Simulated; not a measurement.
This trial cell of TiGe₄W was written down by chemical analogy (P4/nmm, No. 129). Its size is a guess.

```cif
data_structure
_symmetry_space_group_name_H-M 'P4/nmm:1'
_symmetry_Int_Tables_number 129
_cell_length_a 3.4860
_cell_length_b 3.4860
_cell_length_c 17.0800
_cell_angle_alpha 90.000
_cell_angle_beta 90.000
_cell_angle_gamma 90.000
_cell_volume 207.56
loop_
_atom_site_label
_atom_site_type_symbol
_atom_site_symmetry_multiplicity
_atom_site_Wyckoff_symbol
_atom_site_fract_x
_atom_site_fract_y
_atom_site_fract_z
_atom_site_occupancy
Ti1 Ti 2 c 0.00000 0.50000 0.12500 1
Ge1 Ge 2 c 0.50000 0.00000 0.04170 1
Ge2 Ge 2 c 0.50000 0.00000 0.20830 1
Ge3 Ge 2 c 0.00000 0.50000 0.29170 1
Ge4 Ge 2 c 0.00000 0.50000 0.45830 1
W1 W 2 c 0.50000 0.00000 0.37500 1
```

Theory: DFT PBE, scalar-relativistic, plane waves, PAW. Cutoff 420 eV, Gaussian smearing, Γ-centred meshes. Cell and atoms relax first on a coarse mesh, the cell is then made exact in the group found at 0.06 to 0.08 Å, and last on a converged mesh; the steps can't lower the symmetry of their start. No spin polarisation.

A guess keeps its type if space group and coordination stay and the shape of the cell changes little (axis ratios within about 15 %, angles within 6°); the volume may change.

Task: Will the relaxed cell still be of the starting type?

Result: It keeps its type. The symmetry stays P4/nmm (No. 129). The volume per atom shrinks by 8.5 %, from 17.3 to 15.8 Å³. The shortest distance goes from 2.85 Å (Ge–W, Ti–Ge and Ge–Ge) to 2.71 Å (Ge–W). The ratio c/a of the conventional cell changes by a factor of 1.03. Counting neighbours within 15 % of an atom's shortest distance, the start has Ge 10, Ti 10, W 10 and the end Ge 10, Ti 10, W 10.

The last run used a 10×10×2 mesh (in the run's order of axes) for its 12-atom cell and Gaussian smearing of 0.10 eV. Spin–orbit coupling, which can matter for W, is left out. A later test with randomly moved atoms came back to the same energy, though modes that don't fit the test's cell weren't probed. Another cell of the same search, in F222, lies 14 meV/atom lower, so this cell isn't the stable form at this level.

Wall-clock times, where recorded: PBE single point (12 atoms), 23 s; PBE cell relaxation (3 runs, 6 to 12 atoms), 30 s to 2.2 min each. They ran on one thread of Intel Xeon 6975P-C (Granite Rapids). Launch command: `dft run input.yaml --threads 1 --pin off --max-ram 2560MiB --backend cpu --events-out ev --progress --plain --runs-dir out`. This isn't a like-for-like benchmark. The hosts were shared, so the times are rough. The program was a development build.
